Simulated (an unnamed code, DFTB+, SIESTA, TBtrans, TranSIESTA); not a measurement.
# Green-function transport: 1,2-ethanediamine between two C chains (relaxed at zero bias, lead layers held), part 4 of 8

A study of how the conductance of 1,2-ethanediamine between two C chains (relaxed at zero bias, lead layers held) changes with the level of theory. The current runs along the third cell vector; the first and last atoms are layers of the leads.

SIESTA 5.4.2, the unnamed code, TranSIESTA 5.4.2, TBtrans 5.4.2 and DFTB+ 25.1 with libNEGF; PBE, numerical atomic orbitals (DZP), PseudoDojo norm-conserving files converted to PSML; other levels are named step by step (the session's first sound run).

So far, transmission at the Fermi level: step 3 (the same cell by plane waves) 0.0160.

## Step 6: T(E) at 0 V, case PBE, DZP

This step: PBE, numerical atomic orbitals (DZP), PseudoDojo norm-conserving files converted to PSML; open system by non-equilibrium Green functions (TBtrans 5.4.2).

With the Hamiltonian fixed, the transmission follows on an energy grid along the real axis; no further self-consistency is needed.

TBT.fdf reads:

```
TS.Voltage 0 eV
%block TBT.k
  1 0 0 0.0
  0 1 0 0.0
  0 0 1 0.0
%endblock TBT.k
%block TBT.Contour.line
  from -2.0125 eV to 2.0125 eV
  delta 0.025 eV
  method mid-rule
%endblock TBT.Contour.line
TBT.T.Bulk true
TBT.DOS.Gf true
TBT.T.Eig 3
TBT.Elecs.Eta 0.0001 eV
TBT.DOS.A true
TBT.Current.Orb true
%include DEV.fdf
```

Started as:

```sh
OMP_NUM_THREADS=1 mpirun -n 2 tbtrans TBT.fdf > dzp.tbt0.out
```

Output:

```text
[set-up: chosen lines alone; mixer, timer, moment and ruler lines and repeats of a warning are left out throughout]
                           *  WELCOME TO TBtrans  *
reinit: Reading from file TBT.fdf
reinit: System Label: DEV
tbt: Number of transport k-points = 1
tbt: Electronic temperature (reference)             =  300.0000 K
tbt: No applied bias
tbt:           >> Electrodes <<
tbt: >> Left
tbt:   Chemical shift                               =    0.000000 eV
tbt:   Electronic temperature                       =  300.000000 K
tbt:   Electrode self-energy imaginary Eta          =  0.1000E-03 eV
tbt: >> Right
tbt:   Chemical shift                               =    0.000000 eV
tbt:   Electronic temperature                       =  300.000000 K
tbt:   Electrode self-energy imaginary Eta          =  0.1000E-03 eV
ts:              >> TBtrans contour <<
 Left principal cell is perfect!
 Right principal cell is perfect!
Region (16): [A]-device
  [ 7 -- 22 ]
  [ 1 -- 6 ]
  [ 7 -- 14 ]
  [ 23 -- 28 ]
  [ 15 -- 22 ]
Region (3): [TRI] device region
tbt: Estimated file size of DEV.TBT.nc: 11.082 MB
[...]
Currents (ensure entire Fermi function window):
Left -> Right, V [V] / I [A]:  0.00000     V /  0.00000     A
Left -> Right, V [V] / P [W]:  0.00000     V /  0.00000     W
```

Numbers from this step:

- transmission at the Fermi level: 0.01580
- open channels of the lead: 2.000
- conductance: 0.01582 G₀
- thermopower: -10.15 μV/K

One spin. The transmission by energy, zero at the Fermi level:

```tsv
energy (eV)	transmission
-2.000	0.00112
-1.900	9.9e-4
-1.800	9.2e-4
-1.700	9.0e-4
-1.600	9.3e-4
-1.500	0.00102
-1.400	0.00116
-1.300	0.00137
-1.200	0.00166
-1.100	0.00204
-1.000	0.00253
-0.900	0.00314
-0.800	0.00390
-0.700	0.00480
-0.600	0.00586
-0.500	0.00709
-0.400	0.00848
-0.300	0.0101
-0.200	0.0118
-0.100	0.0137
0.000	0.0158
0.100	0.0181
0.200	0.0206
0.300	0.0233
0.400	0.0263
0.500	0.0297
0.600	0.0334
0.700	0.0376
0.800	0.0424
0.900	0.0481
1.000	0.0547
1.100	0.0627
1.200	0.0725
1.300	0.0846
1.400	0.0999
1.500	0.120
1.600	0.146
1.700	0.181
1.800	0.229
1.900	0.296
2.000	0.387
```

Mulliken DOS an atom, one spin over height of the atomic layer and energy from the Fermi level.

Ten even steps from '0' (0.003 states/eV) to '9' (0.332 states/eV), each cell a mean:
```
23200232
23100132
23100132
23000032
23000032
24000042
24000042
34000043
34000043
25000052
25000052
25000052
26000062
26000062
27000072
17000071
18000081
18000081
19000091
19000091
19000091
29000092
```
Columns: height of the atomic layer (Å) from 8.37 to 17.2 (not evenly spaced); rows upwards: energy from the Fermi level (eV) from -2 to 2.

One spin. The open channels of the lead stays at 2.00 for energy from -2 to 2 eV.

One spin; device region. Table of density of states, device by energy, zero at the Fermi level; read off at these points:

energy (eV), density of states, device (states/eV) and a bar from the least value:
```
     -2.0       0.91 #################
     -1.9       0.89 ###############
     -1.8       0.87 ##############
     -1.7       0.85 ############
     -1.6       0.83 ###########
     -1.5       0.82 ##########
     -1.4       0.81 #########
     -1.3       0.80 #########
     -1.2       0.79 ########
     -1.1       0.78 ########
     -1.0       0.78 #######
     -0.9       0.77 #######
     -0.8       0.77 ######
     -0.7       0.76 ######
     -0.6       0.76 ######
     -0.5       0.76 ######
     -0.4       0.75 #####
     -0.3       0.75 #####
     -0.2       0.74 ####
     -0.1       0.73 ####
      0.0       0.73 ####
      0.1       0.72 ###
      0.2       0.72 ###
      0.3       0.71 ##
      0.4       0.70 ##
      0.5       0.70 #
      0.6       0.69 #
      0.7       0.69 
      0.8       0.68 
      0.9       0.68 
      1.0       0.68 
      1.1       0.68 
      1.2       0.69 #
      1.3       0.70 ##
      1.4       0.72 ###
      1.5       0.74 ####
      1.6       0.77 #######
      1.7       0.82 ##########
      1.8       0.88 ###############
      1.9       0.97 #####################
      2.0       1.08 ##############################
```

Table of eigenchannel transmission by energy, zero at the Fermi level:

```tsv
energy (eV)	channel 1	channel 2
-2.000	0.00108	4.1e-5
-1.900	9.4e-4	4.8e-5
-1.800	8.7e-4	5.5e-5
-1.700	8.4e-4	6.3e-5
-1.600	8.6e-4	7.2e-5
-1.500	9.4e-4	8.1e-5
-1.400	0.00107	9.1e-5
-1.300	0.00126	1.0e-4
-1.200	0.00154	1.1e-4
-1.100	0.00191	1.3e-4
-1.000	0.00239	1.4e-4
-0.900	0.00299	1.6e-4
-0.800	0.00372	1.8e-4
-0.700	0.00460	2.0e-4
-0.600	0.00565	2.2e-4
-0.500	0.00685	2.4e-4
-0.400	0.00822	2.7e-4
-0.300	0.00976	2.9e-4
-0.200	0.0115	3.3e-4
-0.100	0.0133	3.6e-4
0.000	0.0154	4.0e-4
0.100	0.0177	4.4e-4
0.200	0.0201	4.9e-4
0.300	0.0228	5.4e-4
0.400	0.0257	6.0e-4
0.500	0.0290	6.6e-4
0.600	0.0327	7.3e-4
0.700	0.0368	8.1e-4
0.800	0.0415	9.0e-4
0.900	0.0471	0.00100
1.000	0.0536	0.00112
1.100	0.0615	0.00124
1.200	0.0711	0.00139
1.300	0.0830	0.00155
1.400	0.0982	0.00173
1.500	0.118	0.00193
1.600	0.144	0.00217
1.700	0.179	0.00243
1.800	0.226	0.00274
1.900	0.293	0.00309
2.000	0.383	0.00350
```

The conductance is 0.0158 G0. The largest eigenchannels at the Fermi level pass 0.015 and 4.0e-4. The thermopower is negative, since T(E) rises through the Fermi level. By hand: With G0 = 2e²/h = 77.48 µS, G = 0.0158 × 77.48 µS = 1.23 µS, a resistance of 816 kΩ. Mott's formula S = −(π²k²T/3e) d ln T/dE has the factor 7.33 µV/K × eV at 300 K; T(−0.05 eV) = 0.01473 and T(+0.05 eV) = 0.01692 give a slope of 1.39 per eV and S ≈ -10.2 µV/K, against -10.2 from the full integral.

## Step 7: Self-consistent junction under bias, bias 0.3 V

This step: PBE, numerical atomic orbitals (DZP), PseudoDojo norm-conserving files converted to PSML; open system by non-equilibrium Green functions (TranSIESTA 5.4.2).

The lower lead's level is set to +0.15 eV and the upper one's to -0.15 eV. The run starts from the density of the voltage before, since a large jump in bias often fails to converge.

DEV.fdf reads:

```
SystemLabel DEV
NumberOfAtoms 28
NumberOfSpecies 3
%block ChemicalSpeciesLabel
  1 6 C
  2 7 N
  3 1 H
%endblock ChemicalSpeciesLabel
LatticeConstant 1.0 Ang
%block LatticeVectors
  9.000000 0.000000 0.000000
  0.000000 9.000000 0.000000
  0.000000 0.000000 25.586153
%endblock LatticeVectors
AtomicCoordinatesFormat Ang
%block AtomicCoordinatesAndAtomicSpecies
  4.500000 4.500000 0.640000 1
  4.500000 4.500000 1.920000 1
  4.500000 4.500000 3.200000 1
  4.500000 4.500000 4.480000 1
  4.500000 4.500000 5.760000 1
  4.500000 4.500000 7.040000 1
  4.496581 4.500000 8.373826 1
  5.035906 4.500003 9.603417 1
  4.036051 4.499999 10.870446 2
  3.405740 5.333707 10.853885 3
  3.405754 3.666281 10.853890 3
  5.551074 5.390713 11.997477 3
  5.551078 3.609307 11.997491 3
  4.889414 4.500009 12.120987 1
  4.110590 4.500016 13.465172 1
  3.448921 3.609321 13.588674 3
  3.448938 5.390724 13.588672 3
  5.594250 3.666291 14.732262 3
  5.594257 5.333716 14.732273 3
  4.963941 4.500007 14.715727 2
  3.964131 4.499997 15.982748 1
  4.503408 4.500001 17.212297 1
  4.500000 4.500000 18.546153 1
  4.500000 4.500000 19.826153 1
  4.500000 4.500000 21.106153 1
  4.500000 4.500000 22.386153 1
  4.500000 4.500000 23.666153 1
  4.500000 4.500000 24.946153 1
%endblock AtomicCoordinatesAndAtomicSpecies
XC.Functional GGA
XC.Authors PBE
PAO.BasisSize DZP
PAO.EnergyShift 0.01 Ry
PAO.SplitNorm 0.15
Mesh.Cutoff 300 Ry
ElectronicTemperature 300 K
Spin non-polarized
MaxSCFIterations 120
SCF.MustConverge true
SCF.DM.Tolerance 0.002
SCF.H.Tolerance 0.03 eV
TS.SCF.DM.Tolerance 0.0001
TS.SCF.H.Tolerance 3.675e-04 Ry
SCF.Mixer.Method Pulay
SCF.Mixer.Weight 0.1
SCF.Mixer.History 4
WriteMullikenPop 1
%block kgrid.MonkhorstPack
  1 0 0 0.0
  0 1 0 0.0
  0 0 6 0.0
%endblock kgrid.MonkhorstPack
%block TS.Elecs
  Left
  Right
%endblock TS.Elecs
%block TS.Elec.Left
  HS ELEC.TSHS
  chemical-potential Left
  semi-inf-direction -A3
  electrode-position 1
  bulk true
  Eta 0.0001 eV
  Out-of-core true
  tbt.Out-of-core false
%endblock TS.Elec.Left
%block TS.Elec.Right
  HS ELEC.TSHS
  chemical-potential Right
  semi-inf-direction +A3
  electrode-position end -1
  bulk true
  Eta 0.0001 eV
  Out-of-core true
  tbt.Out-of-core false
%endblock TS.Elec.Right
%block TS.ChemPots
  Left
  Right
%endblock TS.ChemPots
%block TS.ChemPot.Left
  mu V/2
  contour.eq
    begin
      C-Left
      T-Left
    end
%endblock TS.ChemPot.Left
%block TS.Contour.C-Left
  part circle
  from -40.0 eV + V/2 to -10 kT + V/2
  points 25
  method g-legendre
%endblock TS.Contour.C-Left
%block TS.Contour.T-Left
  part tail
  from prev to inf
  points 10
  method g-fermi
%endblock TS.Contour.T-Left
%block TS.ChemPot.Right
  mu -V/2
  contour.eq
    begin
      C-Right
      T-Right
    end
%endblock TS.ChemPot.Right
%block TS.Contour.C-Right
  part circle
  from -40.0 eV - V/2 to -10 kT - V/2
  points 25
  method g-legendre
%endblock TS.Contour.C-Right
%block TS.Contour.T-Right
  part tail
  from prev to inf
  points 10
  method g-fermi
%endblock TS.Contour.T-Right
TS.Elecs.Neglect.Principal true
TS.Contours.Eq.Pole 2.5 eV
%block TS.Contours.nEq
  neq
%endblock TS.Contours.nEq
%block TS.Contour.nEq.neq
  part line
  from -|V|/2 - 5 kT to |V|/2 + 5 kT
  delta 0.02 eV
  method mid-rule
%endblock TS.Contour.nEq.neq
SaveElectrostaticPotential true
DM.UseSaveDM true
SolutionMethod transiesta
TS.Voltage 0.3 eV
TS.SCF.dQ.Converge false
TS.Contours.nEq.Eta 0.005 eV
```

Started as:

```sh
OMP_NUM_THREADS=1 mpirun -n 2 siesta DEV.fdf > dzp.scf0.3.out
```

Output:

```text
[set-up: chosen lines alone; mixer, timer, moment and ruler lines and repeats of a warning are left out throughout]
                           *  WELCOME TO SIESTA  *
reinit: Reading from file DEV.fdf
reinit: System Label: DEV
# WARNING: This information might be incomplete!
siesta: System type = chain
initatomlists: Number of atoms, orbitals, and projectors:     28   300   200
redata: Spin configuration                          = none
redata: Mesh Cutoff                                 =   300.0000 Ry
redata: Max. number of SCF Iter                     =      120
Total number of electrons:    90.000000
siesta: k-grid: Number of k-points = 4
ts: Voltage                                         =    0.3000 Volts
ts: Electronic temperature                          =  300.000000 K
ts: Solution method                                 =    BTD
ts:           >> Electrodes <<
ts: >> Left
ts:   Semi-infinite direction for electrode         = negative wrt. E3
ts:   Chemical shift                                =    0.150000 eV
ts:   Electronic temperature                        =  300.000000 K
ts:   Bulk H, S in electrode region                 =    T
ts: >> Right
ts:   Semi-infinite direction for electrode         = positive wrt. E3
ts:   Chemical shift                                =   -0.150000 eV
ts:   Electronic temperature                        =  300.000000 K
ts:   Bulk H, S in electrode region                 =    T
ts:            >> Residual contour <<
ts:    Number of poles                              =   16
ts:    Number of poles                              =   16
ts:          >> Equilibrium contour <<
ts:         >> non-Equilibrium contour <<
 Left principal cell is perfect!
 Right principal cell is perfect!
Attempting to read DM, EDM from TSDE file... Succeeded...
                     *  WELCOME TO TRANSIESTA  *
InitMesh: MESH = 96 x 96 x 270 = 2488320
InitMesh: Mesh cutoff (required, used) =   300.000   307.765 Ry
[...]
transiesta: Charge distribution, target =     90.00000
Total charge                  [Q]  :     90.02837
Device                        [D]  :     40.20676
Left                          [E1] :    22.52670
Left                 / device [C1] :     1.56995
Right                         [E2] :    22.52671
Right                / device [C2] :     1.56991
Other                         [O]  :      1.62834
Excess charge                [dQ]  :  2.83664E-02
ts-q:         D        E1        C1        E2        C2         dQ
ts-q:    40.207    22.527     1.629    22.527     1.463 -0.185E-01
[...]
iscf     Eharris(eV)        E_KS(eV)     FreeEng(eV)     dDmax    Ef(eV) dHmax(eV)
ts-scf:    1    -4840.031572    -4842.160215    -4842.160215  0.142017 -4.548123  3.427758
ts-q:    40.294    22.527     1.266    22.527     1.671 -0.867E-01
ts-scf:    2    -4829.184458    -4838.645403    -4838.645403  0.468830 -4.548123  7.861017
ts-q:    40.345    22.527     1.611    22.527     1.605  0.243E+00
ts-scf:    3    -4851.504682    -4846.578762    -4846.578762  0.439710 -4.548123  1.503692
ts-q:    40.259    22.527     1.591    22.527     1.583  0.115E+00
ts-scf:    4    -4842.982880    -4844.848370    -4844.848370  0.041092 -4.548123  0.700725
ts-q:    40.193    22.527     1.568    22.527     1.563  0.532E-02
ts-scf:    5    -4841.514487    -4843.244446    -4843.244446  0.032751 -4.548123  0.194855
ts-q:    40.210    22.527     1.573    22.527     1.569  0.341E-01
ts-scf:    6    -4844.098360    -4843.659562    -4843.659562  0.009165 -4.548123  0.047068
ts-q:    40.206    22.527     1.571    22.527     1.568  0.268E-01
ts-scf:    7    -4843.440080    -4843.553050    -4843.553050  0.002367 -4.548123  0.014318
ts-q:    40.207    22.527     1.571    22.527     1.569  0.288E-01
ts-scf:    8    -4843.615333    -4843.583295    -4843.583295  0.000629 -4.548123  0.005117
ts-q:    40.207    22.527     1.571    22.527     1.569  0.286E-01
ts-scf:    9    -4843.576819    -4843.580124    -4843.580124  0.000259 -4.548123  0.001952
ts-q:    40.207    22.527     1.571    22.527     1.568  0.286E-01
ts-scf:   10    -4843.578905    -4843.579539    -4843.579539  0.000093 -4.548123  0.001543
SCF Convergence by DM+H criterion
max |DM_out - DM_in|         :     0.0000927301
max |H_out - H_in|      (eV) :     0.0015428346
     Q(TS) - Q(dev)          :     0.0286002304
SCF cycle converged after 10 iterations
[...]
siesta: E_KS(eV) =            -3612.1627
[...]
Max    1.987763    constrained
[...]
Max    0.726913    constrained
[...]
transiesta: Charge distribution, target =     90.00000
Total charge                  [Q]  :     90.02860
Device                        [D]  :     40.20702
Left                          [E1] :    22.52670
Left                 / device [C1] :     1.57138
Right                         [E2] :    22.52671
Right                / device [C2] :     1.56845
Other                         [O]  :      1.62834
Excess charge                [dQ]  :  2.86002E-02
[...]
siesta: Final energy (eV):
siesta:  Band Struct. =   -1240.089533
siesta:       Kinetic =    2457.175591
siesta:       Hartree =    5013.221962
siesta:         Edftu =       0.000000
siesta:       Eso     =       0.000000
siesta:    Ext. field =       0.000000
siesta:         Exch. =   -1164.704727
siesta:         Corr. =    -103.947957
siesta:     Bulk bias =       0.000000
siesta:   Exch.-corr. =   -1268.652684
siesta:  Ion-electron =  -12324.662422
siesta:       Ion-ion =    2510.754826
siesta:       Ekinion =       0.000000
siesta: D3 dispersion =       0.000000
siesta:         Total =   -3612.162728
ts:         E-dN  =      -0.013962
ts:     Band Stru =    -649.403320
ts:       Kinetic =    1163.820973
ts:      Ion-elec =  -12262.724616
ts:         Total =   -4843.579539
siesta:         Fermi =      -4.548123
siesta: Atomic forces (eV/Ang):
siesta:      1   -0.001119   -0.000000   -0.015561
siesta:      2    0.003698    0.000000   -0.336195
siesta:      3    0.002427    0.000000    0.328888
siesta:      4   -0.009204   -0.000000   -0.609027
siesta:      5   -0.164755   -0.000001    0.920531
siesta:      6    0.286049    0.000001    1.987763
siesta:      7   -0.199629    0.000001    0.689391
siesta:      8    0.088445   -0.000001    0.073122
siesta:      9    0.068379    0.000013   -0.030262
siesta:     10    0.029045    0.013176   -0.029098
siesta:     11    0.029034   -0.013187   -0.029102
siesta:     12    0.024858    0.013368    0.037207
siesta:     13    0.024869   -0.013387    0.037196
siesta:     14    0.000815    0.000020   -0.008851
siesta:     15   -0.050377    0.000011   -0.040322
siesta:     16   -0.017605   -0.007429   -0.047456
siesta:     17   -0.017606    0.007423   -0.047453
siesta:     18   -0.051213    0.005257    0.038040
siesta:     19   -0.051189   -0.005213    0.038037
siesta:     20   -0.115006   -0.000054    0.111309
siesta:     21    0.086868    0.000001   -0.099796
siesta:     22    0.153288    0.000016   -0.726913
siesta:     23   -0.296542   -0.000011   -1.451459
siesta:     24    0.173773   -0.000000   -0.919175
siesta:     25    0.009745   -0.000000    0.618291
siesta:     26   -0.005240   -0.000000   -0.325034
siesta:     27   -0.003267   -0.000000    0.306236
siesta:     28    0.001428    0.000000   -0.561808
siesta: ----------------------------------------
siesta:    Tot   -0.000032    0.000002   -0.091500
[...]
WARNING: BASIS_ENTHALPY and BASIS_HARRIS_ENTHALPY files are deprecated. They will be removed in future releases.
[...]
Mulliken Atomic Populations:
Atom #   charge [q] valence [e]  Species
     1    -0.010363    4.010363  C
     2    -0.012002    4.012002  C
     3    -0.014858    4.014858  C
     4    -0.028921    4.028921  C
     5    -0.049104    4.049104  C
     6    -0.011306    4.011306  C
     7    -0.053028    4.053028  C
     8    -0.361772    4.361772  C
     9     0.613845    4.386155  N
    10    -0.081629    1.081629  H
    11    -0.081629    1.081629  H
    12    -0.149855    1.149855  H
    13    -0.149855    1.149855  H
    14     0.361627    3.638373  C
    15     0.361753    3.638247  C
    16    -0.148876    1.148876  H
    17    -0.148876    1.148876  H
    18    -0.077763    1.077763  H
    19    -0.077764    1.077764  H
    20     0.613980    4.386020  N
    21    -0.350581    4.350581  C
    22    -0.046515    4.046515  C
    23    -0.010289    4.010289  C
    24    -0.048710    4.048710  C
    25    -0.028889    4.028889  C
    26    -0.014855    4.014855  C
    27    -0.012003    4.012003  C
    28    -0.010361    4.010361  C
--------------------
 Total    -0.028600
[...]
dhscf: Vacuum level (max, mean) =    0.067721   -0.863801 eV
[...]
Job completed
Job completed
```

Hardware: 2 MPI ranks.

Numbers from this step:

```
excess charge of the open region : 0.0286 e
```

Electrostatic, mean over the points within 1.5 Å of the atoms' projections. Table of potential energy less that at 0 V, bias 0.3 V by z:

z (Å), potential energy less that at 0 V, bias 0.3 V (eV) and a bar from the least value:
```
      0.0      0.150 ##############################
      0.5      0.148 ##############################
      1.0      0.146 ##############################
      1.5      0.144 #############################
      2.0      0.142 #############################
      2.5      0.140 #############################
      3.0      0.139 #############################
      3.5      0.137 #############################
      4.0      0.135 #############################
      4.5      0.134 ############################
      5.0      0.133 ############################
      5.5      0.133 ############################
      6.0      0.133 ############################
      6.5      0.134 ############################
      7.0      0.135 ############################
      7.5      0.134 ############################
      8.0      0.132 ############################
      8.5      0.127 ############################
      9.0      0.122 ###########################
      9.5      0.117 ###########################
     10.0      0.110 ##########################
     10.5      0.098 #########################
     11.0      0.078 #######################
     11.5      0.058 #####################
     12.0      0.037 ###################
     12.5      0.015 ################
     13.0     -0.009 ##############
     13.5     -0.032 ############
     14.0     -0.052 ##########
     14.5     -0.073 ########
     15.0     -0.093 ######
     15.5     -0.108 ####
     16.0     -0.116 ###
     16.5     -0.120 ###
     17.0     -0.126 ##
     17.5     -0.131 ##
     18.0     -0.134 #
     18.5     -0.135 #
     19.0     -0.135 #
     19.5     -0.134 ##
     20.0     -0.133 ##
     20.5     -0.134 ##
     21.0     -0.135 #
     21.5     -0.136 #
     22.0     -0.138 #
     22.5     -0.139 #
     23.0     -0.141 #
     23.5     -0.143 #
     24.0     -0.145 
     24.5     -0.147 
     25.0     -0.149
```

The open region is not held to a fixed charge; it ends 0.029 electron over neutrality, which is small.

[end of part 4 of 8]

[Logs are printed without paths, hosts, clocks, repeated set-up lines and the standing remarks that a program may print on its own settings, such as how far it seeks lower states.]

[Hosts, paths, dates, database ids (printed as entryN), source tags and the programs' standing remarks are cut or masked in the printed files.]

[The hand estimate by Mott's formula is printed only where it lies within 25 % of the full integral.]
